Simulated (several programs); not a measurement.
## What each method gives for GeS₂ (2H monolayer)

GeS₂ (2H monolayer), relaxed with r2SCAN in the unnamed code, was computed with several methods. In-plane lattice: a = 3.360 Å, b = 3.360 Å, γ = 120.0°; thickness between the outer nuclei 3.03 Å. Around Ge lie 6 S at 2.46 Å; around S lie 3 Ge at 2.46 Å. (Calculated; spin-unpolarised; the phase may be known or hypothetical.)

```cif
data_structure
_symmetry_space_group_name_H-M 'P 1'
_symmetry_Int_Tables_number 1
_cell_length_a 3.3603
_cell_length_b 3.3603
_cell_length_c 29.6345
_cell_angle_alpha 90.000
_cell_angle_beta 90.000
_cell_angle_gamma 120.000
_cell_volume 289.79
loop_
_atom_site_label
_atom_site_type_symbol
_atom_site_fract_x
_atom_site_fract_y
_atom_site_fract_z
_atom_site_occupancy
Ge1 Ge 0.33333 0.66667 0.30370 1
S1 S 0.66667 0.33333 0.35480 1
S2 S 0.66667 0.33333 0.25261 1
```
Periodic in the plane only; c spans the vacuum.

Gaps and times are for a single point on this cell. Times are rough, from shared hosts (AMD EPYC 7R13 Processor; Arm Neoverse N1; NVIDIA H100 80GB HBM3), and each method has its own mesh and cell size. PM6 (MOPAC), PM7 (MOPAC), GFN1-xTB (tblite), GFN2-xTB (tblite) treat a cluster of cells at its zone centre, which samples few k points: where these miss a band edge, the gap comes out too large for that reason alone. Gaps from k meshes are read at a limited set of points (mesh, symmetry points, PBE's band edges), so each method's own least gap may be somewhat smaller. xTB and the PM methods were fitted mostly to molecules, and can miss a solid's gap by electronvolts. Minimal bases can be far off for gaps. Times of the plane-wave ladder aren't listed, since it ran on unlike processors and cards. d marks a direct gap, i an indirect one (no mark: not told apart), a dash a value that wasn't computed or didn't pass its checks.

```csv
method,kind,gap (eV),atoms computed,processor time
GFN1-xTB (tblite),tight binding,1.53,cluster,–
GFN2-xTB (tblite),tight binding,1.11,cluster,–
PM6 (MOPAC),semi-empirical,6.06,cluster,–
PBE+SOC,semilocal,overlap 0.30,3,–
PM7 (MOPAC),semi-empirical,4.21,cluster,–
light PBE (260 eV and a coarse mesh),light plane-wave,overlap 0.26,3,5 s
LDA,semilocal,overlap 0.40,3,–
PBE/single zeta (GPAW),small basis,overlap 0.10,3,–
PBE0,hybrid,1.07 i,3,–
HSE06,hybrid,0.38 i,3,–
PBE,semilocal,overlap 0.26,3,–
HSE06+SOC,hybrid,0.34 i,3,–
r2SCAN,semilocal,overlap 0.07,3,–
```

Against HSE06 (0.38 eV) and with closed or daggered gaps left aside, the nearest gap at the points sampled is that of HSE06+SOC (-0.04 eV) and the farthest that of PM6 (MOPAC) (+5.68 eV). HSE06 is only a yardstick of convenience, and nearness to it can be luck.

With PBE and r2SCAN the bands overlap or touch, or nearly. Semilocal functionals can close a real gap, so this doesn't show a metal; small gaps of other methods may in turn close between the points read or with spin-orbit coupling, and the solid may be a semimetal.

Only the rows marked +SOC include spin-orbit coupling.
